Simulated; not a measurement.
The elements of this relaxed trial crystal are hidden behind letters.

```
lattice vectors (Å)
   0.0000    3.9638    3.9638
   3.9638    0.0000    3.9638
   3.9638    3.9638    0.0000
fractional positions
X 0.0000 0.0000 0.0000
Z 0.5000 0.5000 0.0000
Z 0.5000 0.0000 0.5000
Z 0.0000 0.0000 0.5000
Z 0.0000 0.5000 0.0000
Z 0.0000 0.5000 0.5000
Z 0.5000 0.0000 0.0000
```

Computed with an electronic-structure code, DFT PBE, scalar-relativistic, plane waves, PAW. The final run on the 7-atom cell used 420 eV, a Γ-centred 8×8×8 mesh, 0.10 eV smearing and no spin polarisation.

- Space group: Fm-3m (No. 225)
- Conventional cell: a = 7.928 Å
- Volume per atom: 17.79 Å³
- Density: 6.22 g/cm³
- Energy over the elements: −0.17 eV/atom
- Gap on the 8×8×8 mesh of the 7-atom cell: 0 eV (a metal)

Energies are uncorrected and count from the elements' standard states at the same level.

Problem. X is a d-block element of period 4 and Z is a p-block element of period 4. Which elements are they?

Solution. X = Ti, Z = Ga, so the formula is TiGa6. Density times volume gives a mean mass of 6.22 × 17.79/1.6605 = 66.6 u per atom, and this set has 66.6 u. Among the elements that the hints allow, noble gases aside, only these give it. Around Ti lie 12 Ga at 2.80 Å; Ga is surrounded by 2 Ti at 2.80 Å and 8 Ga at 2.80 Å.

Symmetry constrained the relaxation, so the result can be a saddle point. Another cell of the same search, in P4/mmm, lies 30 meV/atom lower, so this cell isn't the stable form at this level.

Wall times with 7 atoms in the input, where recorded: PBE single point, 14 s; PBE cell relaxation (3 runs), 16 to 91 s each. They ran on one thread of Intel Xeon at 2.7 GHz. Launch command: `dft run input.yaml --threads 1 --pin off --max-ram 2560MiB --backend cpu --events-out ev --progress --plain --runs-dir out`. The times give a sense of scale, and aren't a controlled comparison. The hosts were shared, and the program was a development build.
